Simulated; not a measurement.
Input, command and steps of a relaxation.

```yaml
crystal:
  lattice:
    - [6.1411111147, 0.0, 0.0]
    - [-3.0705555573, 5.3183582328, 0.0]
    - [0.0, 0.0, 10.7286727544]
  atoms:
    - { symbol: Cs, position: [0.0, 0.0, 0.25] }
    - { symbol: Cs, position: [0.0, 0.0, 0.75] }
    - { symbol: Cs, position: [0.3333333333, 0.6666666667, 0.5833] }
    - { symbol: Cs, position: [0.6666666667, 0.3333333333, 0.0833] }
    - { symbol: Cs, position: [0.3333333333, 0.6666666667, 0.9167] }
    - { symbol: Cs, position: [0.6666666667, 0.3333333333, 0.4167] }
    - { symbol: Al, position: [0.3333333333, 0.6666666667, 0.25] }
    - { symbol: Al, position: [0.6666666667, 0.3333333333, 0.75] }
basis:
  ecutwfc: 420
kpoints:
  mp_grid: { grid: [3, 3, 2] }
hamiltonian:
  xc: pbe
scf:
  occupations: { method: gaussian, width: 0.1 }
  lower_state_search: "off"
output:
  forces: true
  stress: true
  eigenvalues: true
relax:
  adjacent_minimum: "off"
  f_tol: 0.04
  max_steps: 70
  cell: { stress_tol: 0.4 }
```

```bash
dft run input.yaml --threads 1 --pin off --max-ram 2560MiB --backend cpu --events-out ev --progress --plain --runs-dir out
```

Level of theory: DFT PBE, scalar-relativistic, plane waves, PAW.

Of 5 frames 5 are shown, positions in Å and forces in eV/Å; the SCF threshold varies from step to step. Steps run on the plane waves of an earlier cell, with a Pulay correction in the pressure. The basis is chosen afresh for the last frame, the zero of the energies, and at times for earlier ones too; energy and pressure step there, also at an unchanged geometry. Here that happened at step 5 (-4 meV/atom, 0.1 GPa); the frames before carry an error of that size.

```xyz
8
Lattice="6.1411 0.0000 0.0000 -3.0706 5.3184 0.0000 0.0000 0.0000 10.7287" Properties=species:S:1:pos:R:3:forces:R:3 pbc="T T T" step=1 free_energy_over_end_meV_per_atom=209.17 pressure_GPa=4.04
Cs    0.0000    0.0000    2.6822    0.0000    0.0000    0.0000
Cs    0.0000    0.0000    8.0465    0.0000    0.0000    0.0000
Cs    0.0000    3.5456    6.2580    0.0000    0.0000   -0.2301
Cs    3.0706    1.7728    0.8937    0.0000    0.0000   -0.2301
Cs    0.0000    3.5456    9.8350    0.0000    0.0000    0.2301
Cs    3.0706    1.7728    4.4706    0.0000    0.0000    0.2301
Al    0.0000    3.5456    2.6822    0.0000    0.0000    0.0000
Al    3.0706    1.7728    8.0465    0.0000    0.0000    0.0000
8
Lattice="6.3516 0.0000 0.0000 -3.1758 5.5007 0.0000 0.0000 0.0000 11.2409" Properties=species:S:1:pos:R:3:forces:R:3 pbc="T T T" step=2 free_energy_over_end_meV_per_atom=104.97 pressure_GPa=2.31
Cs    0.0000    0.0000    2.8102    0.0000    0.0000    0.0000
Cs    0.0000    0.0000    8.4307    0.0000    0.0000    0.0000
Cs    0.0000    3.6671    6.5396    0.0000    0.0000   -0.1313
Cs    3.1758    1.8336    0.9192    0.0000    0.0000   -0.1313
Cs    0.0000    3.6671   10.3217    0.0000    0.0000    0.1313
Cs    3.1758    1.8336    4.7013    0.0000    0.0000    0.1313
Al    0.0000    3.6671    2.8102    0.0000    0.0000    0.0000
Al    3.1758    1.8336    8.4307    0.0000    0.0000    0.0000
8
Lattice="6.6467 0.0000 0.0000 -3.3234 5.7562 0.0000 0.0000 0.0000 11.7652" Properties=species:S:1:pos:R:3:forces:R:3 pbc="T T T" step=3 free_energy_over_end_meV_per_atom=32.25 pressure_GPa=1.02
Cs    0.0000    0.0000    2.9413    0.0000    0.0000    0.0000
Cs    0.0000    0.0000    8.8239    0.0000    0.0000    0.0000
Cs    0.0000    3.8375    6.8152    0.0000    0.0000   -0.0750
Cs    3.3234    1.9187    0.9326    0.0000    0.0000   -0.0750
Cs    0.0000    3.8375   10.8326    0.0000    0.0000    0.0750
Cs    3.3234    1.9187    4.9500    0.0000    0.0000    0.0750
Al    0.0000    3.8375    2.9413    0.0000    0.0000    0.0000
Al    3.3234    1.9187    8.8239    0.0000    0.0000    0.0000
8
Lattice="6.9331 0.0000 0.0000 -3.4665 6.0042 0.0000 0.0000 0.0000 12.2387" Properties=species:S:1:pos:R:3:forces:R:3 pbc="T T T" step=4 free_energy_over_end_meV_per_atom=3.97 pressure_GPa=0.21
Cs    0.0000    0.0000    3.0597    0.0000    0.0000    0.0000
Cs    0.0000    0.0000    9.1790    0.0000    0.0000    0.0000
Cs    0.0000    4.0028    7.0427    0.0000    0.0000   -0.0221
Cs    3.4665    2.0014    0.9233    0.0000    0.0000   -0.0221
Cs    0.0000    4.0028   11.3153    0.0000    0.0000    0.0221
Cs    3.4665    2.0014    5.1960    0.0000    0.0000    0.0221
Al    0.0000    4.0028    3.0597    0.0000    0.0000    0.0000
Al    3.4665    2.0014    9.1790    0.0000    0.0000    0.0000
8
Lattice="6.9331 0.0000 0.0000 -3.4665 6.0042 0.0000 0.0000 0.0000 12.2387" Properties=species:S:1:pos:R:3:forces:R:3 pbc="T T T" step=5 free_energy_over_end_meV_per_atom=0.00 pressure_GPa=0.29
Cs    0.0000    0.0000    3.0597    0.0000    0.0000    0.0000
Cs    0.0000    0.0000    9.1790    0.0000    0.0000    0.0000
Cs    0.0000    4.0028    7.0427    0.0000    0.0000   -0.0222
Cs    3.4665    2.0014    0.9233    0.0000    0.0000   -0.0222
Cs    0.0000    4.0028   11.3153    0.0000    0.0000    0.0222
Cs    3.4665    2.0014    5.1960    0.0000    0.0000    0.0222
Al    0.0000    4.0028    3.0597    0.0000    0.0000    0.0000
Al    3.4665    2.0014    9.1790    0.0000    0.0000    0.0000
```

The start puts this composition into another compound's structure type, which needn't suit it. The cell swells from 43.8 to 63.7 Å³ an atom, so the end can be far from any stable crystal. At the end the space group is P6_3/mmc (tolerance 0.05 Å).

The run took 40 s on 1 thread of Arm Neoverse V1, with other jobs on the host, peak memory 0.64 GiB.

The k mesh is coarse.